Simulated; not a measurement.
# Zr2Fe3: reading a single point

```
Zr Fe
1.0
    -0.01362    3.49946    3.50335
     3.47861   -0.00021    3.48995
     3.48111    3.48855   -0.00271
Zr Fe
2 3
Direct
  0.98194 0.98099 0.01817
  0.23910 0.22046 0.23586
  0.08650 0.57777 0.67415
  0.56910 0.63731 0.14498
  0.66281 0.15104 0.60404
```

Level: PBE, spin-orbit coupling; 420 eV; 5×5×5 (shifted by 0, 0, 0.5 steps) mesh; fermi-dirac occupations (width 0.1 eV); the program, fixed geometry.

Magnetic state (reached from a saved solution, and it need not be the lowest): Zr1 along (-0.59, -0.53, -0.61), Zr2 along (-0.59, -0.53, -0.61), Fe3 along (0.59, 0.53, 0.61), Fe4 along (0.58, 0.52, 0.62), Fe5 along (0.58, 0.54, 0.61).

Q: Is there a gap?

A: It is a metal, with about 5.5 states/eV a cell as the mean within 0.25 eV of the Fermi level, mostly Fe d (59 %) and Zr d (28 %).

Q: What is the formation energy?

A: 0.24 eV an atom against the elements' usual phases (free molecules for gases, crystals otherwise, with no correction for O₂ or N₂), so at this geometry it isn't bound against them. Relaxing would lower it.

Q: Give the spin moments.

A: Zr1 0.63, Zr2 0.63, Fe3 1.71, Fe4 1.57, Fe5 1.67 μB of spin moment in Bader basins; net size 3.69 μB a cell.

Q: What does the stress say?

A: The pressure is -2.4 GPa (compression positive), so with the atoms held at these fractions the cell would first shrink; the forces are large, so a full relaxation may end otherwise. The principal stresses -4.2, -2.5, -0.4 GPa differ, so its shape would change too.

Q: Which atom feels the largest force, and which way?

A: The largest is on Zr2: 1.34 eV/Å, components (0.96, 0.77, 0.54). It makes 103° with the line to a nearest neighbour, Fe5 at 2.60 Å.

Origin: a cell with a point defect, so it need not be a known compound. Caveats: the k mesh is coarse if the cell is a metal; the SCF threshold is loose for a stress.

The run behind this (5 atoms in its input) needed 5.2 min (wall time) on 2 threads of Intel Xeon Platinum 8259CL (Skylake/Cascade Lake), with a peak memory of 1.9 GiB. Command: `dft run input.yaml --threads 2 --pin off --max-ram 5120MiB --backend cpu --events-out ev --progress --plain --runs-dir out`. The host was shared, and the program was a development build.
